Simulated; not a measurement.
# FeP: from a first guess to the relaxed rocksalt type

First guess:

```
CELL_PARAMETERS angstrom
0.00000 2.23228 2.23228
2.23228 0.00000 2.23228
2.23228 2.23228 0.00000
ATOMIC_POSITIONS crystal
Fe 0.00000 0.00000 0.00000
P 0.50000 0.50000 0.50000
```

The calculation used an electronic-structure code, DFT, PBE, PAW with the program's default frozen-core files, scalar-relativistic.

Cell and atoms relax within the symmetry of the start on a 13×13×13 k mesh with 0.05 eV Fermi–Dirac smearing, from parallel moments.

The start is built from a prototype, known or not as a phase of this compound; the cutoff is 420 eV.

The magnetic state is the one reached from parallel moments; other orders may lie lower.

Question: What is the pressure of the first guess?

Answer: 24.6 GPa.

Question: What does it relax to?

Answer: a = 4.691 Å, b = 4.691 Å, c = 4.691 Å, α = 90.00°, β = 90.00°, γ = 90.00° (conventional cell), 12.91 Å³ per atom:
```cif
data_structure
_symmetry_space_group_name_H-M 'Fm-3m'
_symmetry_Int_Tables_number 225
_cell_length_a 4.6913
_cell_length_b 4.6913
_cell_length_c 4.6913
_cell_angle_alpha 90.000
_cell_angle_beta 90.000
_cell_angle_gamma 90.000
_cell_volume 103.25
loop_
_atom_site_label
_atom_site_type_symbol
_atom_site_symmetry_multiplicity
_atom_site_Wyckoff_symbol
_atom_site_fract_x
_atom_site_fract_y
_atom_site_fract_z
_atom_site_occupancy
Fe1 Fe 4 a 0.00000 0.00000 0.00000 1
P1 P 4 b 0.50000 0.00000 0.00000 1
```

Question: How much energy does the relaxation release?

Answer: 108 meV/atom.

Question: What moment does the relaxed primitive cell (2 atoms) carry?

Answer: 1.78 μB.

Timing: the run behind this (2 atoms in its input) needed 46 s of wall time on one thread (processor not recorded). The program was a development build.
